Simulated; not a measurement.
input.yaml

```yaml
crystal:
  lattice:
    - [-2.3872555793, 2.3872555793, 1.3034415463]
    - [2.3872555793, -2.3872555793, 1.3034415463]
    - [2.3872555793, 2.3872555793, -1.3034415463]
  atoms:
    - { symbol: Ir, position: [0.0, 0.0, 0.0] }
    - { symbol: Ir, position: [0.75, 0.25, 0.5] }
hamiltonian:
  xc: rpbe
  pseudopotentials:
    kind: paw
    paw:
      Ir: "pseudopotentials/Ir.paw"
basis:
  ecutwfc: 420
  fft_grid_basis: typed
kpoints:
  mp_grid: { grid: [14, 14, 9], shift: [0, 0, 0] }
magnetization:
  spin_polarized: false
scf:
  occupations: { method: fermi_dirac, width: 0.1 }
relax:
  max_steps: 60
  f_tol: 0.01
  cell: {}
```

Output

```
Warning: crystal.symmetry: narrowed to the stabiliser of the k-point mesh — unitary ops 16 → 4; excluded 12 operations that carry a point of the 14×14×9 mesh (shift [0, 0, 0]) off the mesh (the run samples exactly the mesh kpoints.mp_grid names, as under crystal.symmetry.detect: false, and its converged state has the mesh's symmetry, not the crystal's; ε∞, the Born charges and the force constants of a linear response (`dielectric:` by the response, `phonons.method: dfpt`) are averaged over those of the crystal's operations that the state keeps within a tolerance, where `mesh_tensors`, `unaveraged_element` or `gamma_mean_max_change_ev_ang2` stands beside them; a row that `dielectric.field_direction` solves alone is averaged likewise, with nothing beside; a Γ-centred mesh of equal divisions is mapped onto itself by every operation and keeps the whole group, as does a half-shifted one under kpoints.further_shifts: images)
Engine: dft, x86_64-unknown-linux-gnu
Pseudopotentials: kind: paw
Pseudopotential: Ir, paw, valence charge 17, recommended cutoff 420 eV (normal) 
Functional definition: RPBE
  parameter kappa = 0.804
  parameter beta = 0.06672455060314922
  exchange = rpbe_x(kappa = kappa, mu = beta*pi^2/3)
  correlation = pbe_c(beta = beta)
Crystal: 2 atoms, lattice volume = 29.713 Å³
Basis set: ecut = 420 eV, 565 PW (Γ), exchange–correlation on 50×50×50 points (8 copies of the dense FFT grid, shifted against one another)
Bands: 21, of which v1, the nominal top of the filled ones, is band 17 counted from 1 (16 counted from 0)
Symmetry: 4 space group operations
k-points: 477 of 1764
Non-local potential: Ir, projectors of the file, l = 0: 3, l = 1: 2, l = 2: 2, l = 3: 1
PAW form: soft (Blöchl's): semilocal exchange-correlation on the pseudo side does not see the compensation charge
PAW frozen core: Ir, regenerated for the run's functional, and the local potential with it (the file was generated under x = pbe(κ = 0.804, μ = 0.2195149727645171), c = pbe(β = 0.06672455060314922))
PAW one-centre angular grid: Ir, 590 points (default); XC on 64 Gauss nodes
Initial density: superposition of atomic densities (neutral atoms: chi_scale 0, normalization atom), corrected by the library's trained network
Initial wavefunctions: pseudopotential atomic-orbital guess
Functional: x = rpbe, c = pbe(β = 0.06672455060314922)
SCF iter   1: F=—  HF=-23895.914620 eV  |F-HF|=—  |Δ(HF+E_count)|=         —  Δρ=7.15e-3  dr2=4.33e-3  ethr=1.77e-3  ⟨swp⟩=4.4  Hψ=38019  notcnv=0
SCF iter   2: F=—  HF=-23895.916252 eV  |F-HF|=—  |Δ(HF+E_count)|=   1.63e-3  Δρ=4.27e-3  dr2=1.71e-3  ethr=1.27e-5  ⟨swp⟩=2.0  Hψ=17240  notcnv=0
SCF iter   3: F=—  HF=-23895.916664 eV  |F-HF|=—  |Δ(HF+E_count)|=   4.12e-4  Δρ=3.81e-4  dr2=2.02e-5  ethr=5.04e-6  ⟨swp⟩=2.2  Hψ=14222  notcnv=0
SCF iter   4: F=—  HF=-23895.916664 eV  |F-HF|=—  |Δ(HF+E_count)|=   6.16e-7  Δρ=1.06e-4  dr2=2.18e-6  ethr=5.94e-8  ⟨swp⟩=2.0  Hψ=17042  notcnv=0
SCF iter   5: F=—  HF=-23895.916665 eV  |F-HF|=—  |Δ(HF+E_count)|=   4.49e-7  Δρ=2.54e-5  dr2=1.12e-7  ethr=6.41e-9  ⟨swp⟩=1.0  Hψ=10027  notcnv=0
SCF iter   6: F=-23895.916665 eV  HF=-23895.916665 eV  |F-HF|=1.06e-9  |Δ(HF+E_count)|=   3.75e-8  Δρ=4.48e-6  dr2=2.83e-9  ethr=2.94e-10  ⟨swp⟩=4.0  Hψ=32314  notcnv=0
SCF 1 converged in 6 iterations: F = -23895.916665 eV  dr2 = 2.83e-9
relax step   1: F+E_penalty+E_count = -23895.91666498 eV  Δ(F+E_penalty+E_count) = +0.000e0 eV  max|allowed force component| = 3.194e-3 eV/Å  Δτ_max = 0.0000 Å  P = +33.314 GPa  Ω = 29.713 Å³  (6 SCF iters, dr2 threshold 1.00e-7 eV, accepted)
...
iter 3 did not close the SCF: its close was put off for the readings that it lacked (scf_convergence_deferred on its scf_iter line)
SCF iter   3: F=-23896.694361 eV  HF=-23896.694361 eV  |F-HF|=7.28e-12  |Δ(HF+E_count)|=  1.09e-11  Δρ=2.32e-7  dr2=3.51e-12  ethr=1.00e-12  ⟨swp⟩=1.0  Hψ=10017  notcnv=0
iter 4 did not close the SCF: its close was put off for the readings that it lacked (scf_convergence_deferred on its scf_iter line)
SCF iter   4: F=-23896.694361 eV  HF=-23896.694361 eV  |F-HF|=0.00e0  |Δ(HF+E_count)|=  7.28e-12  Δρ=2.71e-8  dr2=1.10e-13  ethr=1.00e-12  ⟨swp⟩=1.0  Hψ=10017  notcnv=0
iter 5 did not close the SCF: its close was put off for the readings that it lacked (scf_convergence_deferred on its scf_iter line)
SCF iter   5: F=-23896.694361 eV  HF=-23896.694361 eV  |F-HF|=0.00e0  |Δ(HF+E_count)|=  7.28e-12  Δρ=5.12e-9  dr2=6.42e-15  ethr=1.00e-12  ⟨swp⟩=1.0  Hψ=10017  notcnv=0
iter 6 did not close the SCF: its close was put off for the readings that it lacked (scf_convergence_deferred on its scf_iter line)
SCF iter   6: F=-23896.694361 eV  HF=-23896.694361 eV  |F-HF|=0.00e0  |Δ(HF+E_count)|=  3.64e-12  Δρ=1.74e-9  dr2=5.84e-16  ethr=1.00e-12  ⟨swp⟩=1.0  Hψ=10017  notcnv=0
SCF iter   7: F=-23896.694361 eV  HF=-23896.694361 eV  |F-HF|=3.64e-12  |Δ(HF+E_count)|=  1.09e-11  Δρ=3.86e-10  dr2=2.45e-17  ethr=1.00e-12  ⟨swp⟩=1.4  Hψ=22422  notcnv=0
SCF 22 converged in 7 iterations: F = -23896.694361 eV  dr2 = 2.45e-17
relax step  22: F+E_penalty+E_count = -23896.69436124 eV  Δ(F+E_penalty+E_count) = +7.795e-8 eV  max|allowed force component| = 1.206e-5 eV/Å  Δτ_max = 0.0000 Å  P = -0.001 GPa  Ω = 32.035 Å³  stress off target by 1.27e-2 GPa  SCF on the basis re-selected at this cell (its energy is not comparable with the rows above)  (7 SCF iters)
basis re-selected at this cell: Δ(F+E_penalty+E_count) = +7.795e-8 eV, ΔP = +0.000 GPa vs the last step (what re-selecting the basis moved, of the pressure what is left beyond the Pulay correction that the steps carried, after the strain that the cell walked since its last selection, with what the two solves' SCF thresholds leave and, on support functions, any second-order correction that the steps lacked; it is no measure of the basis error at this ecutwfc). This SCF's stress stands 1.27e-2 GPa from its target on what of the cell is left free (relax.cell.stress_tol is 5.00e-2 GPa) and its largest allowed force component is 1.21e-5 eV/Å (relax.f_tol is 1.00e-2 eV/Å): within both
SCF converged after 7 iterations
Free energy (F): -23896.694361 eV
Harris-Foulkes:  -23896.694361 eV  (|F-HF|=3.64e-12)
Internal energy: -23896.625281 eV  (E = F + TS)
E sigma→0 (E₀):  -23896.659821 eV
Entropy (-TS):   -0.069080 eV (-34.540 meV/atom)
Fermi energy:    21.863150 eV
--- Per-component energies (eV) ---
  E_band       = -275.034091
  E_kinetic    = 1243.040202
  E_local      = -2528.103650  (includes V_loc(G=0)·N_el)
  E_nonlocal   = 145.028300
  E_hartree    = 962.452945
  E_xc         = -534.635034
  E_vxc        = -597.550478  (∫ρ·V_xc dr)
  E_paw        = -18473.511399  (= ΣΔE_a)
  E_vpaw       = -462.354486  (= ΣTr[D̂ρ^β])
  E_aug_tail   = 0.000133  (compensation charges beyond the density's cutoff)
  E_ewald      = -4710.833733
  E_core_change = -0.063044  (= ΣΔE_core)
  E_smearing   = -0.069080  (= −TS)
  E_closure    = 0.000000  (closes the sum)
  Σ components = -23896.694361   (vs F -23896.694361, Δ=0.00e0)
--- Forces (eV/Å), atoms counted from 1 ---
  atom   1  Ir    -0.00001206     0.00001206     0.00000000
  atom   2  Ir     0.00001206    -0.00001206     0.00000000
  max |Σ_I F_I| component: 0.00e0 eV/Å
--- Stress (GPa, compression-positive) ---
       -0.006699      -0.005303      -0.002854
       -0.005303      -0.006699      -0.002854
       -0.002854      -0.002854       0.010592
  P = ⅓ Tr σ = -0.0009 GPa (-0.009 kbar)
--- Relaxed structure (19 steps of the walk, 19 accepted, 3 SCFs on fresh bases) ---
  F+E_penalty+E_count = -23896.69436124 eV   max|allowed force component| = 1.206e-5 eV/Å   (the final SCF, on the basis selected at the relaxed cell)
  cell:  # Å, volume = 32.0349 Å³
    - [-2.5040285980937087, 2.149329595974547, 1.32292422802168]
    - [2.149329595974547, -2.5040285980937087, 1.32292422802168]
    - [2.8663491024474252, 2.8663491024474252, -1.9725561000337006]
  atoms:
    - { symbol: Ir, position: [-0.022791521763073933, 0.022791521763073933, 0.0] }
    - { symbol: Ir, position: [0.7727915217630744, 0.22720847823692608, 0.5000000000000002] }
```

Command:

```sh
dft run input.yaml --threads 2 --pin off --max-ram 5120MiB --backend cpu --events-out ev --progress --plain --runs-dir out
```

On 2 threads of Intel(R) Xeon(R) 6975P-C (Granite Rapids) (shared host) this took about 98 s of wall time and 190 s of CPU time.
